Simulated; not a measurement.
# YAs: modes against the lattice constant

The calculation used DFT LDA, scalar-relativistic, plane waves, PAW. Cutoff 420 eV, 12×12×12 k-points (Γ-centred), Fermi-Dirac smearing of 0.15 eV. No spin polarisation. Phonons by linear response, acoustic sum rule imposed.

The cell is fixed (symmetry leaves no force on the atoms) and stands under 1.8 GPa:
```
Y As
1.0
     3.47290    0.00000    0.00000
     0.00000    3.47290    0.00000
     0.00000    0.00000    3.47290
Y As
1 1
Direct
  0.00000 0.00000 0.00000
  0.50000 0.50000 0.50000
```

The cell is the ideal cubic caesium chloride prototype; whether it is the stable structure of this composition wasn't checked. In a metal, frequencies and elastic constants depend on the k mesh and the smearing, soft modes and shear constants most.

How do the optical zone-centre modes (counted from the lowest optical one, degenerate ones once; i marks imaginary ones) of this metal change over a = 3.473 and 3.517 Å?

Answers

```tsv
a (Å)	3.473	3.517
pressure (GPa)	1.8	-1.6
mode 1 (cm⁻¹)	134	117
```

Cost: 2 runs of about 2 core-minutes in all, on Arm Neoverse N1 (shared hosts).